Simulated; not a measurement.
**ZnCu$_{2}$GeS$_{4}$: single run**

Input:

```yaml
crystal:
  lattice:
    - [0.0, 5.305453, 0.0]
    - [5.305453, 0.0, 0.0]
    - [2.652726, 2.652726, -5.287452]
  atoms:
    - { symbol: Ge, position: [0.5, 0.5, 0.0] }
    - { symbol: S, position: [0.6301, 0.6301, 0.2572] }
    - { symbol: S, position: [0.3699, 0.8873, 0.7428] }
    - { symbol: S, position: [0.1127, 0.1127, 0.2572] }
    - { symbol: S, position: [0.8873, 0.3699, 0.7428] }
    - { symbol: Cu, position: [0.75, 0.25, 0.5] }
    - { symbol: Cu, position: [0.25, 0.75, 0.5] }
    - { symbol: Zn, position: [0.0, 0.0, 0.0] }
  symmetry: { tolerance: 0.0003 }
kpoints:
  mp_grid: { grid: [4, 4, 4], shift: [0, 0, 0] }
magnetization:
  noncollinear: true
  spin_orbit: true
scf:
  occupations: { method: methfessel_paxton, width: 0.0125 }
hamiltonian:
  pseudopotentials: { kind: paw_fr }
  xc: pbe
basis:
  ecutwfc: 420
output:
  forces: true
  stress: true
  eigenvalues: true
```

Launch command:

```bash
dft run input.yaml --threads 1 --pin off --max-ram 2560MiB --backend cpu --events-out ev --progress --plain --runs-dir out
```

Origin of the cell: a known structure type with other elements, at an estimated volume, so it need not be a known compound.

Output (shortened):

```
Pseudopotentials: kind: paw_fr
Pseudopotential: Ge, paw_fr, valence charge 14, recommended cutoff 420 eV (normal), Ge.paw#standard-fr
Pseudopotential: S, paw_fr, valence charge 6, recommended cutoff 420 eV (normal), S.paw#standard-fr
Pseudopotential: Cu, paw_fr, valence charge 19, recommended cutoff 420 eV (normal), Cu.paw#standard-fr
Pseudopotential: Zn, paw_fr, valence charge 12, recommended cutoff 420 eV (normal), Zn.paw#standard-fr
Functional definition: PBE
  exchange = pbe_x(kappa = kappa, mu = beta*pi^2/3)
  correlation = pbe_c(beta = beta)
non-collinear run that drives no moment, with spin-orbit: no starting moment large enough to seed its density (crystal.atoms[].spin), no starting occupations that ask for one, no magnetisatio […]
Crystal: 8 atoms, lattice volume = 148.830 Å³
Basis set: ecut = 420 eV, 2913 PW (Γ), exchange–correlation on 72×72×90 points (8 copies of the dense FFT grid, shifted against one another)
Bands: 106, of which v1, the nominal top of the filled ones, is band 88 counted from 1 (87 counted from 0)
[… 12 lines left out …]
Initial density: superposition of atomic densities (chi_scale 0.1, normalization cell, long waves kept (reshape's long-wave potential 0.01 eV rms))
Functional: x = pbe(κ = 0.804, μ = 0.219515), c = pbe(β = 0.066725)
SCF iter   1: F=—  HF=-24477.267225 eV  Δρ=4.26e-2  dr2=2.13e0  dr2_m=0.00e0 (ungated)  |M|=0.00e0 ∫|m|=0.00e0 μB  defer=67
SCF iter   2: F=—  HF=-24477.016340 eV  S|Δr|=    0.00e0  Δρ=2.58e-2  dr2=9.27e-1  dr2_m=0.00e0 (ungated)  |M|=0.00e0 ∫|m|=0.00e0 μB  defer=148
SCF iter   3: F=—  HF=-24476.994955 eV  S|Δr|=    0.00e0  Δρ=3.34e-2  dr2=1.05e0  dr2_m=0.00e0 (ungated)  |M|=0.00e0 ∫|m|=0.00e0 μB  defer=146
SCF iter   4: F=—  HF=-24476.859328 eV  S|Δr|=    0.00e0  Δρ=5.15e-3  dr2=3.64e-2  dr2_m=0.00e0 (ungated)  |M|=0.00e0 ∫|m|=0.00e0 μB  defer=146
SCF iter   5: F=—  HF=-24476.857896 eV  S|Δr|=    0.00e0  Δρ=2.80e-3  dr2=1.04e-2  dr2_m=0.00e0 (ungated)  |M|=0.00e0 ∫|m|=0.00e0 μB  defer=146
SCF iter   6: F=—  HF=-24476.861756 eV  S|Δr|=    0.00e0  Δρ=1.42e-3  dr2=3.23e-3  dr2_m=0.00e0 (ungated)  |M|=0.00e0 ∫|m|=0.00e0 μB  defer=146
SCF iter   7: F=—  HF=-24476.863107 eV  S|Δr|=    0.00e0  Δρ=7.98e-4  dr2=8.49e-4  dr2_m=0.00e0 (ungated)  |M|=0.00e0 ∫|m|=0.00e0 μB  defer=146
SCF iter   8: F=—  HF=-24476.863226 eV  S|Δr|=    0.00e0  Δρ=1.67e-4  dr2=3.63e-5  dr2_m=0.00e0 (ungated)  |M|=0.00e0 ∫|m|=0.00e0 μB  defer=146
SCF iter   9: F=—  HF=-24476.863366 eV  S|Δr|=    0.00e0  Δρ=1.98e-4  dr2=3.89e-5  dr2_m=0.00e0 (ungated)  |M|=0.00e0 ∫|m|=0.00e0 μB  defer=146
SCF iter  10: F=—  HF=-24476.863363 eV  S|Δr|=    0.00e0  Δρ=2.33e-5  dr2=5.94e-7  dr2_m=0.00e0 (ungated)  |M|=0.00e0 ∫|m|=0.00e0 μB  defer=146
SCF iter  11: F=-24476.863363 eV  HF=-24476.863363 eV  S|Δr|=    0.00e0  Δρ=5.57e-6  dr2=3.55e-8  dr2_m=0.00e0 (ungated)  |M|=0.00e0 ∫|m|=0.00e0 μB
SCF 1 converged in 11 iterations: F = -24476.863363 eV  dr2 = 3.55e-8
SCF converged after 11 iterations
Stability not checked: this state was not tested for a lower state beside it, because cold or Methfessel-Paxton smearing, or corrected tetrahedra, fill the levels in a way that the test cannot read (fill_not_monotonic; […]
Magnetization: |M| = 0.0000 μB,  M = (+0.0000, +0.0000, +0.0000) μB
Absolute magnetization: 0.0000 μB (∫|m|)
  site 0: m = (+0.0000, +0.0000, +0.0000) μB, |m| = 0.0000 μB  (R = 0.98 Å)
  site 1: m = (+0.0000, +0.0000, +0.0000) μB, |m| = 0.0000 μB  (R = 0.93 Å)
  site 2: m = (+0.0000, +0.0000, +0.0000) μB, |m| = 0.0000 μB  (R = 0.93 Å)
  site 3: m = (+0.0000, +0.0000, +0.0000) μB, |m| = 0.0000 μB  (R = 0.93 Å)
  site 4: m = (+0.0000, +0.0000, +0.0000) μB, |m| = 0.0000 μB  (R = 0.93 Å)
  site 5: m = (+0.0000, +0.0000, +0.0000) μB, |m| = 0.0000 μB  (R = 0.94 Å)
  site 6: m = (+0.0000, +0.0000, +0.0000) μB, |m| = 0.0000 μB  (R = 0.94 Å)
  site 7: m = (+0.0000, +0.0000, +0.0000) μB, |m| = 0.0000 μB  (R = 0.93 Å)
Free energy (F): -24476.863363 eV
Harris-Foulkes:  -24476.863363 eV  (|F-HF|=7.44e-9)
Internal energy: -24476.863274 eV  (E = F + TS)
E sigma→0 (E₀):  -24476.863341 eV
Entropy (-TS):   -0.000089 eV (-0.011 meV/atom)
Fermi energy:    8.313739 eV
--- Per-component energies (eV) ---
  E_band       = -1137.031771
  E_kinetic    = 1270.803511
  E_local      = -16202.087059  (includes V_loc(G=0)·N_el)
  E_nonlocal   = 1933.893349
  E_hartree    = 7100.479894
  E_xc         = -779.539047
  E_vxc        = -696.563943  (∫ρ·V_xc dr)
  E_paw        = -9581.766771  (= ΣΔE_a)
  E_vpaw       = -1644.017275  (= ΣTr[D̂ρ^β])
  E_aug_tail   = 0.000491  (compensation charges beyond the density's cutoff)
  E_ewald      = -8218.647641
  E_smearing   = -0.000089  (= −TS)
  Σ components = -24476.863363   (vs F -24476.863363, Δ=0.00e0)
--- Forces (eV/Å), atoms counted from 1 ---
  atom   1  Ge     0.000000    -0.000000     0.000000
[… 2 lines left out …]
  atom   4  S      0.800243     0.800243    -0.094543
  atom   5  S      0.800243    -0.800243     0.094543
  atom   6  Cu     0.000000    -0.000000    -0.000000
  atom   7  Cu     0.000000     0.000000     0.000000
  atom   8  Zn    -0.000000    -0.000000     0.000000
  max |Σ_I F_I| component: 2.17e-16 eV/Å
--- Stress (GPa, compression-positive) ---
        2.000744       0.000000       0.000000
        0.000000       2.000744       0.000000
        0.000000       0.000000       3.063485
  P = ⅓ Tr σ = 2.3550 GPa (23.550 kbar)
```

Caveats: no moments, though an odd count or open d shells may carry them; the k mesh is coarse if the cell is a metal.

Time: 79 s on 1 thread of Intel(R) Xeon(R) Platinum 8259CL CPU @ 2.50GHz (Skylake/Cascade Lake), with other jobs on the host, peak memory 1.1 GiB, from the program's own first density.
